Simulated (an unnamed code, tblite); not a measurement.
# BeCdO₂ with GFN1-xTB from a Python script

These are simulated results from tblite 0.8.0, not measurements. The cell was built from a prototype and was relaxed with r2SCAN in plane waves (unnamed code). It may be hypothetical. All runs are without spin polarisation.

The symmetry is P-4m2 (No. 115, tetragonal); conventional cell a = 2.983 Å, c = 4.816 Å, 10.71 Å³ an atom. Be is surrounded by 4 O at 1.71 Å; O is surrounded by 2 Be at 1.71 Å and 2 Cd at 2.17 Å; Cd is surrounded by 4 O at 2.17 Å.

tblite solves periodic systems at the zone centre alone, so the script builds a cluster of 3×3×2 conventional cells (72 atoms), which folds in a coarse mesh of k points.

Input script:

```python
import json
from ase import Atoms
from ase.build import make_supercell
from ase.units import Bohr, GPa, Hartree
from tblite.interface import Calculator

atoms = Atoms(['Be', 'O', 'Cd', 'O'],
              cell=[[2.982548, 0.0, 0.0], [0.0, 2.982548, 0.0], [0.0, 0.0, 4.816443]],
              scaled_positions=[[0.0, 0.0, -0.0], [-0.0, 0.5, 0.173031], [0.5, 0.5, 0.5], [0.5, 0.0, 0.826969]],
              pbc=True)
cluster = make_supercell(atoms, [[3, 0, 0], [0, 3, 0], [0, 0, 2]])
calc = Calculator('GFN1-xTB', cluster.numbers, cluster.positions / Bohr, lattice=cluster.cell[:] / Bohr, periodic=cluster.pbc)
calc.set('temperature', 0.02 / Hartree)
calc.set('max-iter', 150)
res = calc.singlepoint()
levels = res.get('orbital-energies') * Hartree
nv = round(res.get('orbital-occupations').sum() / 2)
cells = len(cluster) // len(atoms)
out = {'energy_per_cell': res.get('energy') * Hartree / cells, 'homo': levels[nv - 1], 'lumo': levels[nv],
       'stress': (-res.get('virial') * Hartree / cluster.get_volume() / GPa).tolist(), 'charges': res.get('charges')[:len(atoms)].tolist(), 'electrons': 2 * nv / cells}
json.dump(out, open('results.json', 'w'))
for key, value in out.items():
    print(key, value)
```

Command: `python run.py`.

The log:

```
------------------------------------------------------------
  cycle        total energy    energy error   density error
------------------------------------------------------------
      1     -155.4451019796  -1.5530890E+02   1.2467200E+00
      2     -112.8599861096   4.2585116E+01   1.3212139E+00
      3     -192.9295906003  -8.0069604E+01   4.8556581E-01
      4     -197.7695092653  -4.8399187E+00   1.7725407E-01
      5     -197.7130978032   5.6411462E-02   1.9882065E-01
      6     -197.9919288753  -2.7883107E-01   1.0462931E-01
      7     -198.1661473697  -1.7421849E-01   8.0975330E-02
      8     -198.3677764424  -2.0162907E-01   1.0089782E-02
      9     -198.3655047889   2.2716535E-03   1.1118242E-02
     10     -198.3687880486  -3.2832596E-03   3.9737519E-03
     11     -198.3693610361  -5.7298750E-04   2.3786486E-04
     12     -198.3693609640   7.2063017E-08   1.8486493E-04
     13     -198.3693608675   9.6469762E-08   1.6669566E-04
     14     -198.3693613603  -4.9276684E-07   1.1062758E-04
     15     -198.3693617783  -4.1804481E-07   4.9104811E-06
------------------------------------------------------------

energy_per_cell -299.8836265976493
homo -15.055246570606183
lumo -14.877286258145302
stress [[5.500272861909388, -4.6277307974077966e-05, -6.19928080180739e-05], [-4.6277307974361336e-05, 5.500247852469059, -7.421421564686e-05], [-6.199280801815628e-05, -7.421421564692267e-05, 6.716546172046329]]
charges [0.9175119831288336, -0.4594944842015587, 0.0011763823659936001, -0.45951580230876443]
electrons 16.0
```

The cycle table is in hartree for the whole cluster, and the lines after it are in eV (the energy for one cell). The printed stress is in GPa and positive in compression, and the pressure is its mean diagonal.

GFN1-xTB gives a gap of 0.18 eV. On the same cell, plane-wave PBE (unnamed code, 8×8×6 k points and the special points) gives a gap of 1.00 eV and r2SCAN a gap of 1.41 eV; on shared hosts these took about 6.1 and 15 core-seconds on the 4-atom cell. Semilocal gaps usually lie below measured ones. xTB was fitted to molecules, so gaps, charges and pressures of solids can be far off, and the gap also depends on the size of the cluster.

The same script was run on cells scaled at fixed shape and fractional coordinates:

| volume (Å³/atom) | energy (meV/atom) | pressure (GPa, positive in compression) | gap (eV) |
| --- | --- | --- | --- |
| 9.43 | 111.2 | 23.64 | 0.24 |
| 10.07 | 38.0 | 13.41 | 0.21 |
| 10.71 | 0.0 | 5.91 | 0.18 |
| 11.35 | -11.9 | 0.29 | 0.16 |
| 12.00 | -4.2 | -3.93 | 0.14 |

A Birch-Murnaghan fit puts the minimum at 11.39 Å³/atom, 6.4 % above the given cell, with a bulk modulus of 84.2 GPa at fixed shape.

xTB was fitted mostly to molecules, and a small cluster samples few k points, so gaps, pressures and kinks along a curve can be far from a solid's.

The runs are scalar-relativistic, without spin-orbit coupling.
